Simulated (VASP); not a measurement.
Input of a VASP 6.6.1 run:

File INCAR:

```
PREC = Accurate
ENCUT = 600
EDIFF = 1E-7
ISMEAR = 0
SIGMA = 0.1
LREAL = False
LASPH = True
NELM = 100
ALGO = Normal
ISIF = 3
LWAVE = False
LCHARG = False
GGA = PS
IBRION = 2
NSW = 90
EDIFFG = -0.005
```

File KPOINTS:

```
Automatic mesh
0
Gamma
  21 21 10
```

Contents of POSCAR:

```
Ni
1.0
    2.4887455600      0.0000000000      0.0000000000
   -1.2443727800      2.1553168800      0.0000000000
    0.0000000000      0.0000000000      4.0641215000
Ni
2
Direct
    0.3333333300      0.6666666700      0.2500000000
    0.6666666700      0.3333333300      0.7500000000
```

Potentials or basis: VASP PAW PBE potentials, release 64 (Ni).

The run is started by

```sh
$ cat potpaw_PBE.64/Ni/POTCAR > POTCAR
$ mpirun -np 1 vasp_std > vasp.out
```

(1) Estimate the relaxed cell.

(2) Estimate the band gap on the k mesh.

Results:

(1) a = 2.438 Å, b = 2.438 Å, c = 4.025 Å, α = 90.00°, β = 90.00°, γ = 120.00°.

(2) none (metal or under the smearing width).

Caveat: the run has no spin polarisation.

Cost: the PBEsol cell relaxation behind this (2 atoms in its input) took 3.9 min of wall time on one MPI rank of Intel Xeon Platinum 8488C (Sapphire Rapids). The host was shared, so the time is rough.
